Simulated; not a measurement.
**Trial structures of Be3Se2S: starts and ends**

These are results of an electronic-structure code, DFT PBE, scalar-relativistic, plane waves, PAW, not measurements. All cells share a 420 eV cutoff and Γ-centred k meshes spaced about 0.3 Å⁻¹ or finer (0.25 for metals, 2π included). No spin polarisation in the final relaxations.

Each guess was relaxed in cell and atoms at zero pressure, within the symmetry of its start. Temperature and zero-point effects are left out. Coordination counts S or Se atoms around Be (for each partner element, those within 1.25 times its shortest distance or 1.15 times the sum of covalent radii, where it is the nearest in units of that sum or under 1.3).

| guess | made from | start group | V start (Å³/atom) | end group | V end (Å³/atom) | coordination at the end | gap on mesh (eV) | E over the lowest end (meV/atom) |
| --- | --- | --- | --- | --- | --- | --- | --- | --- |
| 1 | a cell proposed by chemical analogy | Cmc2_1 | 16.2 | Cmc2_1 | 16.4 | Be 4 | 3.41 | 4 |
| 2 | a cell proposed by chemical analogy | P6_3mc | 16.2 | P6_3mc | 16.4 | Be 4 | 3.24 | 14 |
| 3 | a cell proposed by chemical analogy | P3m1 | 16.2 | ? | ? | ? | ? | ? |
| 4 | a cell proposed by chemical analogy | I-4m2 | 16.2 | I-4m2 | 16.4 | Be 4 | 2.72 | 4 |
| 5 | a cell proposed by chemical analogy | Imm2 | 16.2 | Imm2 | 16.4 | Be 4 | 2.68 | 0 |

Guess 3 as it starts:

```
Be Se S
1.0
     3.57800    0.00000    0.00000
    -1.78900    3.09864    0.00000
     0.00000    0.00000    8.76400
Be Se S
3 2 1
Cartesian
  0.0000 2.0658 8.0337
  0.0000 0.0000 2.1910
  1.7890 1.0329 5.1123
  0.0000 2.0658 5.8427
  1.7890 1.0329 2.9213
  0.0000 0.0000 0.0000
```

Question: Fill in the missing row: what does this guess relax into, and where does it rank?

Answer: It ends in Se and S ordered on zinc blende sites, space group P3m1 (No. 156), with a = 3.593 Å, c = 8.795 Å, 16.4 Å³/atom and a gap of 2.61 eV; its coordination is Be 4. It lies 8 meV/atom over the lowest end, above guess 1 and below guess 2. Counting S or Se atoms around Be, this end and the lowest (guess 5) both have Be 4.

Space group P3m1 (No. 156). a = 3.593 Å, b = 3.593 Å, c = 8.795 Å, α = 90.00°, β = 90.00°, γ = 120.00°
| atom | site | symmetry | x | y | z |
| --- | --- | --- | --- | --- | --- |
| Be | 1b | 3m. | 0.3333 | 0.6667 | 0.9265 |
| Be | 1a | 3m. | 0.0000 | 0.0000 | 0.2400 |
| Be | 1c | 3m. | 0.6667 | 0.3333 | 0.5833 |
| Se | 1b | 3m. | 0.3333 | 0.6667 | 0.6711 |
| Se | 1c | 3m. | 0.6667 | 0.3333 | 0.3290 |
| S | 1a | 3m. | 0.0000 | 0.0000 | 0.0003 |

Energies over the elements count from the elements' standard structures at the same level, with no fitted energy shifts.

Question: Is the lowest end bound against the elements?

Answer: Yes: its formation energy is −0.878 eV/atom. Whether it is stable depends on the other phases of the system, which aren't compared here.

Kohn–Sham gaps at this level usually fall short of measured ones. The reference forms of S and Se are held partly by dispersion forces, which this level lacks. With atoms moved at random, Imm2, I-4m2 and Cmc2_1 came back. Without a clear test, and held by symmetry: P3m1 and P6_3mc. A lower structure may well exist outside this small set. Some candidate types were left out of the draw beforehand, so a known form may be missing.

Timing: 10 of the runs behind this (PBE cell relaxation; inputs of 6 to 12 atoms) took 5.7 to 83 s of wall time each (median 13 s), on one thread of Intel Xeon 6975P-C (Granite Rapids). Launch command: `dft run input.yaml --threads 1 --pin off --max-ram 2560MiB --backend cpu --events-out ev --progress --plain --runs-dir out`. The hosts were shared with other jobs. The program was a development build.
